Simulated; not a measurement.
This trial cell of TiRu4 was written down by chemical analogy (P-3m1, No. 164). Its size is a guess.

```cif
data_structure
_symmetry_space_group_name_H-M 'P-3m1'
_symmetry_Int_Tables_number 164
_cell_length_a 2.6590
_cell_length_b 2.6590
_cell_length_c 10.5400
_cell_angle_alpha 90.000
_cell_angle_beta 90.000
_cell_angle_gamma 120.000
_cell_volume 64.54
loop_
_atom_site_label
_atom_site_type_symbol
_atom_site_symmetry_multiplicity
_atom_site_Wyckoff_symbol
_atom_site_fract_x
_atom_site_fract_y
_atom_site_fract_z
_atom_site_occupancy
Ti1 Ti 1 a 0.00000 0.00000 0.00000 1
Ru1 Ru 2 d 0.66667 0.33333 0.40000 1
Ru2 Ru 2 d 0.66667 0.33333 0.80000 1
```

All numbers below come from an electronic-structure code, DFT PBE, scalar-relativistic, plane waves, PAW. Cutoff 420 eV, Gaussian smearing, Γ-centred meshes. Cell and atoms relax first on a coarse mesh, the cell is then made exact in the group found at 0.06 to 0.08 Å, and last on a converged mesh; the steps can't lower the symmetry of their start. No spin polarisation.

A guess keeps its type if space group and coordination stay and the shape of the cell changes little (axis ratios within about 15 %, angles within 6°); the volume may change.

Problem. Does this structure survive the relaxation?

Solution. It keeps its type. The symmetry stays P-3m1 (No. 164). The volume per atom grows by 10.5 %, from 12.9 to 14.3 Å³. The shortest distance goes from 2.61 Å (Ti–Ru and Ru–Ru) to 2.60 Å (Ru–Ru). The ratio c/a of the conventional cell changes by a factor of 0.99. Counting neighbours within 15 % of an atom's shortest distance, the start has Ru 12, Ti 12 and the end Ru 12, Ti 12.

Formation energies are uncorrected and refer to the elements' standard structures at the same level.

Problem. At what energy does it end?

Solution. −0.03 eV/atom.

The last run used a 12×12×4 mesh (in the run's order of axes) for its 5-atom cell and Gaussian smearing of 0.10 eV. For metals, differences of a few meV/atom aren't resolved. A structure relaxed within its symmetry needn't be a true minimum. Another cell of the same search, in P2_1/m, lies 104 meV/atom lower, so this cell isn't the stable form at this level.

Wall time of the runs, where recorded: PBE single point (5 atoms), 7.5 s; PBE cell relaxation (3 runs, 5 to 10 atoms), 12 s to 7.7 min each. They ran on one thread of Intel Xeon Platinum 8488C (Sapphire Rapids). Launch command: `dft run input.yaml --threads 1 --pin off --max-ram 2560MiB --backend cpu --events-out ev --progress --plain --runs-dir out`. Each time covers all that its run computed. The hosts were shared, so the times are rough. The program was a development build.
